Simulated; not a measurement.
# H started in the widest void in diamond Ge, 65 atoms, charge −2

All numbers come from an electronic-structure code (PAW, plane waves, no spin–orbit coupling) at the single k point (¼, ¼, ¼) without its symmetry partners. The atoms were relaxed with PBEsol in a fixed cell; other functionals are single points on those atoms unless said otherwise. The valence top and gap of the host come from its small cell on a dense mesh, with the band extrema sought between the mesh points, lined up by the mean potential, PBEsol gap 0.00 eV, r²SCAN gap 0.35 eV. The charge correction uses an assumed dielectric constant of 16.0.

Cell: a = 11.351 Å, b = 11.351 Å, c = 11.351 Å, α = 90.00°, β = 90.00°, γ = 90.00°.

Nearest atoms after relaxation, from the placed atom (for vacancies from the middle of the vacant sites): Ge at 1.72 Å, Ge at 2.44 Å, Ge at 2.45 Å, Ge at 2.75 Å, Ge at 2.75 Å, Ge at 2.76 Å, Ge at 2.81 Å, Ge at 2.95 Å.

Chemical potentials μ are those of reference phases of the elements at zero temperature by the same functional (the usual solids, diamond for C, grey Sn, and the molecules H2, N2, O2, F2, Cl2, Br2 and S8).

```
functional  E(defect) − E(host) − Σ nμ + q·E_VBM (eV)  monopole (eV)  alignment (eV)  formation energy at E_F = VBM (eV)  moment (μB)            wall time, shared host
    PBEsol                                       1.45           0.45           -0.13                                1.77          0.7  21 s on NVIDIA H100 (relaxation)
    r²SCAN                                       2.30           0.45           -0.12                                2.63          1.0              9.7 s on NVIDIA H100
```

How does the monopole term follow by hand for this cubic cell?

q²·α·e²/(4πε₀)/(2εL) with the Madelung constant α = 2.837 and e²/4πε₀ = 14.40 eV·Å: 4 × 2.837 × 14.40 / (2 × 16.0 × 11.351) = 0.45 eV.

r²SCAN one-electron levels near the gap (the ten most localised at most), from the host's valence top, not corrected for the charge's images:

```tsv
level (eV)	spin	filling	atoms sharing it	element of the atom with most weight
-0.28	up	1.00	32.3	spread
-0.27	down	1.00	31.3	spread
0.42	up	1.00	63.2	spread
0.52	down	0.00	63.4	spread
```

The charge may sit partly in a band of the host, at the cell's one k point and not at the band edge; then the formation energy is too high and the charge correction doesn't apply as it stands.

One k point and a cell of this size can leave errors of several tenths of an eV in such numbers.
